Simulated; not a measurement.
**Energy ranking of Tb3YPb structures**

The calculation used DFT PBE, scalar-relativistic, plane waves, PAW, and for the lanthanide a 4f-in-core norm-conserving potential. All cells share a 690 eV cutoff and Γ-centred k meshes spaced at most about 0.3 Å⁻¹ (about 0.25 or finer for metals, 2π included). No spin polarisation.

The zero of energy is the elements' standard structures at the same level; no fitted shifts are applied.

Temperature and zero-point effects are left out. Larger cells and other orderings weren't all tried, so the list isn't exhaustive. Spin–orbit coupling, which can matter for Pb, is left out.

Invented guesses were relaxed alike, and ends that match in structure were merged. ΔE counts from the first row. Coordination counts all near atoms (those within 1.25 times the shortest distance at each site; a plus sign parts nearer from farther groups; a slash parts the counts of unlike sites). The ends were matched against large subsets of the Crystallography Open Database and the Materials Project, so a missing match doesn't prove that a structure is unreported.

```
#         reached from  type and space group  atoms  Å³/atom              coordination  ΔE (meV/atom)  gap on mesh (eV)  in databases
1   LaMoN3 type (P4mm)         P4mm (No. 99)      5     33.0   Tb 1+4/6+2, Y 4+8, Pb 9              0              0.00      no match
2  Mg3BiSb type (P3m1)        P3m1 (No. 156)      5     32.6  Tb 8/3+6/11, Y 11, Pb 11             32              0.00      no match
3   CeBPt3 type (P4mm)         P4mm (No. 99)      5     34.0    Tb 1+8/8+2, Y 12, Pb 5             68              0.00      no match
```

The lowest: Space group P4mm (No. 99), tetragonal, a = 4.479 Å, c = 8.219 Å. Tb on a site of symmetry 2mm has 4 Tb at 3.17 Å, 2 Pb at 3.27 Å, 2 Tb at 3.60 Å and 2 Y at 3.99 Å; around Tb on a site of symmetry 4mm lie 1 Pb at 3.02 Å, 4 Tb at 3.60 Å and 4 Y at 3.80 Å; around Y lie 4 Pb at 3.30 Å and 8 Tb at 3.80–3.99 Å; Pb has 1 Tb at 3.02 Å, 4 Tb at 3.27 Å and 4 Y at 3.30 Å. Its energy over the elements is +0.04 eV/atom. It can't be a ground state, since the elements alone are lower. An observed structure of this formula, if there is one, may be missing.

```
Tb Y Pb
1.0
     4.47887    0.00000    0.00000
     0.00000    4.47887    0.00000
     0.00000    0.00000    8.21918
Tb Y Pb
3 1 1
Direct
  0.00000 0.50000 0.67755
  0.00000 0.00000 0.33482
  0.50000 0.00000 0.67755
  0.50000 0.50000 0.07889
  0.00000 0.00000 0.96746
```

The second: Space group P3m1 (No. 156), trigonal, a = 5.354 Å, c = 6.567 Å. Tb on its first site has 3 Y at 3.10 Å, 3 Pb at 3.42 Å and 3 Tb at 3.59 Å; Tb on its second site has 1 Y at 3.16 Å, 1 Y at 3.41 Å, 3 Pb at 3.43 Å and 3 Tb at 3.57 Å; around Y lie 4 Tb at 3.10–3.16 Å, 4 Tb at 3.41–3.49 Å and 3 Pb at 3.51 Å; Pb is surrounded by 8 Tb at 3.27–3.43 Å and 3 Y at 3.51 Å; 1 more site not described. Counting all near atoms, the first has Tb 1+4/6+2, Y 4+8, Pb 9 and the second has Tb 8/3+6/11, Y 11, Pb 11. Cells relaxed within their symmetry can be saddle points. Some structure types and database cells were kept out of the candidates from the start, so a known form may be missing.

The lanthanide is trivalent by construction, without f bands, f moments or other valences. The reference runs of the other elements, and any phases without the lanthanide, used 420 eV, which shifts energies against them by under 10 meV/atom. The lanthanide's reference is the lowest of its hcp, dhcp and fcc cells.
